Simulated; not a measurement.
Notes on TaSiRh

```
Rh Si Ta
1.0
     6.46711    0.00000    0.00000
     0.00000    3.79648    0.00000
     0.00000    0.00000    7.38707
Rh Si Ta
4 4 4
Direct
  0.14560 0.25000 0.56170
  0.35440 0.75000 0.06170
  0.64560 0.25000 0.93830
  0.85440 0.75000 0.43830
  0.76930 0.25000 0.62840
  0.73070 0.75000 0.12840
  0.26930 0.25000 0.87160
  0.23070 0.75000 0.37160
  0.02570 0.25000 0.17350
  0.47430 0.75000 0.67350
  0.52570 0.25000 0.32650
  0.97430 0.75000 0.82650
```

Single point with r2SCAN, no spin polarisation. Cutoff 500 eV, PAW datasets, 5×9×5 Γ-centred k mesh, fermi-dirac filling (width 0.1 eV).

- Formation energy: -0.87 eV an atom against the elements' usual phases (free molecules for gases, crystals otherwise, with no correction for O₂ or N₂), so it is bound against them; other compounds may still compete. Relaxing would lower it.
- Stress: The pressure is -9.8 GPa (compression positive), so with the atoms held at these fractions the cell would first shrink.
- Charges: Bader charges in e: Ta +1.32, Si -0.23, Rh -1.08. In the mean Ta gives up most and Rh takes most.
- At the Fermi level: It is a metal, with about 2.5 states/eV a cell as the mean within 0.25 eV of the Fermi level, mostly Ta d (53 %) and Rh d (35 %).
- Forces: The largest is on Si6 (and as large on other atoms): 0.32 eV/Å, components (0.06, 0.00, -0.32). It makes 58° with the line to a nearest neighbour, Rh3 at 2.42 Å.

Origin: a known structure type with other elements, at an estimated volume, so it need not be a known compound.

Cost: the run behind this (12 atoms in its input) took 5.9 min (wall time) on one thread of Intel Xeon Platinum 8375C (Ice Lake). The command was `dft run input.yaml --threads 1 --pin off --max-ram 2560MiB --backend cpu --events-out ev --progress --plain --runs-dir out`. The host was shared, and the program was a development build.
